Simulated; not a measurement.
**Two states of VO**

```
V O
1.0
     4.44422    2.22211    2.22211
     2.22211    4.44422    2.22211
     2.22211    2.22211    4.44422
V O
2 2
Cartesian
  0.0000 0.0000 0.0000
  4.4442 4.4442 4.4442
  2.2221 2.2221 2.2221
  6.6663 6.6663 6.6663
```

Level: PBE; 420 eV; 7×7×7 Γ-centred mesh; gaussian occupations (width 0.0103 eV); the program, fixed geometry.

State A: V1 up, V2 down (collinear spin). State B: V1 up, V2 up (collinear spin).

Task: Which state is lower, and how do they differ?

Result: State A is lower by 136.7 meV an atom at zero smearing.

```json
{"state": "A", "free energy (meV/atom)": "0.0", "largest moment in a small sphere (μB)": "2.13", "net moment (μB/cell)": "0.00", "gap on mesh (eV)": "0.35", "pressure (GPa)": "-13.1", "largest force (eV/Å)": "0.00"}
{"state": "B", "free energy (meV/atom)": "136.7", "largest moment in a small sphere (μB)": "2.01", "net moment (μB/cell)": "5.16", "gap on mesh (eV)": "metal", "pressure (GPa)": "-12.6", "largest force (eV/Å)": "0.00"}
```

Origin: a known structure type with other elements, at an estimated volume, so it need not be a known compound. Caveats: atoms or cell far from equilibrium; semilocal functionals often miss the gap of such magnets; the k mesh is coarse if the cell is a metal.

Cost: of two timed runs behind this (inputs of 4 atoms), the shorter took 20 s of wall time and the longer 22 s, on one thread (processor not recorded). The program was a development build.
